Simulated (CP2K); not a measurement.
# How the settings of CP2K move a run on MgSe

Simulated with CP2K 2026.2. This is a test of settings. The cell was built from a prototype and was relaxed with r2SCAN in plane waves (unnamed code). Not every such cell is a known phase. All runs are without spin polarisation.

It is cubic, F-43m (No. 216); conventional cell a = 5.947 Å, 26.29 Å³ an atom. Mg has 4 Se at 2.58 Å; Se has 4 Mg at 2.58 Å.

The base run uses PBE in the SZV-MOLOPT-SR basis.

```
&GLOBAL
 PROJECT run
 RUN_TYPE ENERGY_FORCE
 PRINT_LEVEL LOW
&END GLOBAL
&FORCE_EVAL
 METHOD QS
 STRESS_TENSOR ANALYTICAL
 &DFT
  BASIS_SET_FILE_NAME BASIS_MOLOPT
  POTENTIAL_FILE_NAME GTH_POTENTIALS
  &QS
   EXTRAPOLATION USE_GUESS
  &END QS
  &MGRID
   CUTOFF 700
   REL_CUTOFF 50
  &END MGRID
  &XC
   &XC_FUNCTIONAL PBE
   &END XC_FUNCTIONAL
  &END XC
  &KPOINTS
   SCHEME MONKHORST-PACK 5 5 5
   SYMMETRY F
   FULL_GRID F
  &END KPOINTS
  &SCF
   ADDED_MOS 8
   EPS_SCF 1e-6
   MAX_SCF 80
   &DIAGONALIZATION
   &END DIAGONALIZATION
   &MIXING
    METHOD BROYDEN_MIXING
    ALPHA 0.3
   &END MIXING
   &SMEAR
    METHOD FERMI_DIRAC
    ELECTRONIC_TEMPERATURE [K] 232
   &END SMEAR
   &PRINT
    &ITERATION_INFO
    &END ITERATION_INFO
   &END PRINT
  &END SCF
  &PRINT
   &BAND_STRUCTURE
    FILE_NAME bands.bs
    ADDED_MOS 6
    &KPOINT_SET
     UNITS B_VECTOR
     SPECIAL_POINT 0.00000000 0.00000000 0.00000000
     NPOINTS 0
    &END KPOINT_SET
    &KPOINT_SET
     UNITS B_VECTOR
     SPECIAL_POINT -0.50000000 -0.50000000 0.00000000
     NPOINTS 0
    &END KPOINT_SET
    &KPOINT_SET
     UNITS B_VECTOR
     SPECIAL_POINT -0.37500000 -0.37500000 0.25000000
     NPOINTS 0
    &END KPOINT_SET
    &KPOINT_SET
     UNITS B_VECTOR
     SPECIAL_POINT -0.37500000 0.00000000 0.37500000
     NPOINTS 0
    &END KPOINT_SET
    &KPOINT_SET
     UNITS B_VECTOR
     SPECIAL_POINT 0.00000000 0.00000000 0.50000000
     NPOINTS 0
    &END KPOINT_SET
    &KPOINT_SET
     UNITS B_VECTOR
     SPECIAL_POINT -0.50000000 -0.25000000 0.25000000
     NPOINTS 0
    &END KPOINT_SET
   &END BAND_STRUCTURE
  &END PRINT
 &END DFT
 &SUBSYS
  &CELL
   A 4.20522270 0.00000000 0.00000000
   B 2.10261135 3.64182968 0.00000000
   C 2.10261135 1.21394323 3.43354995
  &END CELL
  &COORD
   SCALED
   Mg -0.00000000 0.00000000 0.00000000
   Se 0.25000000 0.25000000 0.25000000
  &END COORD
  &KIND Mg
   BASIS_SET SZV-MOLOPT-SR-GTH
   POTENTIAL GTH-PBE
  &END KIND
  &KIND Se
   BASIS_SET SZV-MOLOPT-SR-GTH
   POTENTIAL GTH-PBE
  &END KIND
 &END SUBSYS
 &PRINT
  &STRESS_TENSOR
  &END STRESS_TENSOR
  &FORCES
  &END FORCES
 &END PRINT
&END FORCE_EVAL
```

Command: `cp2k.psmp -i run.inp`. It took 4.5 s on 2 threads of Arm Neoverse V1, with other jobs on the host, peak memory 0.33 GiB.

It converged with a gap of 1.66 eV and a pressure of 2.24 GPa (positive in compression). Pressures on CP2K's grid carry noise of some tenths of a GPa.

Each further run moved one setting: CUTOFF (density grid cutoff in Ry); EPS_SCF (SCF threshold); ELECTRONIC_TEMPERATURE (smearing temperature in K); KPOINTS (Monkhorst-Pack mesh). Changes are from the base run, which isn't itself converged in every setting; energies of another Hamiltonian, functional, basis or charge aren't compared, and those at a high electronic temperature are mostly its entropy term. CP2K's gap is over the listed points.

| setting | how it ended | gap change (eV) | energy change (meV/atom) | pressure change (GPa) | time (s) |
| --- | --- | --- | --- | --- | --- |
| CUTOFF = 1000 | converged | 0.00 | 9.7 | -0.03 | 4.9 |
| EPS_SCF = 1e-9 | converged | 0.00 | 0.0 | 0.00 | 6 |
| ELECTRONIC_TEMPERATURE = 3000 | converged | 0.00 | -0.9 | 0.07 | 4.5 |
| CUTOFF = 120 | converged | -0.17 | 20400.7 | -338.03 | 2.4 |
| KPOINTS = 3x3x3 | converged | -0.02 | 44.1 | 0.09 | 3.9 |
| CUTOFF = 30 (poor on purpose) | converged | -1.66 | 1623471.0 | -21014.31 | 2 |

EPS_SCF = 1e-9 changes nothing that matters here. ELECTRONIC_TEMPERATURE = 3000 changes nothing that matters here.

Spin-orbit coupling is left out.
